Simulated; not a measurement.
**LuN (rocksalt): a single-point run**

Aim: a sound single-point run of LuN (rocksalt). The structure is shown as the input types it.

Method: DFT PBE, scalar-relativistic, plane waves, PAW.

### Step 1. Starting point

The structure is cubic, space group Fm-3m (No. 225). Conventional cell: a = 8.999 Å, b = 8.999 Å, c = 8.999 Å, α = 90.00°, β = 90.00°, γ = 90.00°. Around Lu (site symmetry m-3m) lie 6 N at 4.50 Å. N (site symmetry m-3m) has 6 Lu at 4.50 Å as nearest neighbours.

As a file:

```cif
data_structure
_symmetry_space_group_name_H-M 'Fm-3m'
_symmetry_Int_Tables_number 225
_cell_length_a 8.9987
_cell_length_b 8.9987
_cell_length_c 8.9987
_cell_angle_alpha 90.000
_cell_angle_beta 90.000
_cell_angle_gamma 90.000
_cell_volume 728.68
loop_
_atom_site_label
_atom_site_type_symbol
_atom_site_symmetry_multiplicity
_atom_site_Wyckoff_symbol
_atom_site_fract_x
_atom_site_fract_y
_atom_site_fract_z
_atom_site_occupancy
Lu1 Lu 4 b 0.50000 0.00000 0.00000 1
N1 N 4 a 0.00000 0.00000 0.00000 1
```

### Step 2. Running it

The input, input.yaml:

```yaml
crystal:
  lattice:
    - [0.0, 4.49933221, 4.49933221]
    - [4.49933221, 0.0, 4.49933221]
    - [4.49933221, 4.49933221, 0.0]
  atoms:
    - { symbol: Lu, position: [0.5, 0.5, 0.5] }
    - { symbol: "N", position: [0.0, 0.0, 0.0] }
basis:
  ecutwfc: 420
  ecutrho_ratio: 4
kpoints:
  mp_grid: { grid: [12, 12, 12] }
hamiltonian:
  xc: pbe
scf:
  occupations: { method: gaussian, width: 0.05 }
  max_iter: 75
output:
  forces: true
  stress: true
```

Run with:

```bash
> dft run input.yaml --threads 2 --pin off --max-ram 3072MiB --backend cpu --events-out ev --progress --plain --runs-dir out
```

Q: Will this input give a usable result? If not, why, and what should change?

The program finished normally. That alone doesn't make the input a sound one.

Lengths in bohr were typed where ångström are read, so every distance is 1.89 times too long and the bonds are broken. The shortest distance in the input is 4.50 Å, between atoms 1 (Lu) and 2 (N).

Fix: divide the lengths by 1.8897.

Run times: of two timed runs behind this (inputs of 2 atoms), the shorter needed 0.73 s of wall time and the longer 4 s, on 2 threads of Intel Xeon 6975P-C (Granite Rapids). For example: PBE single point, 0.73 s. The hosts were shared, and the program was a development build.
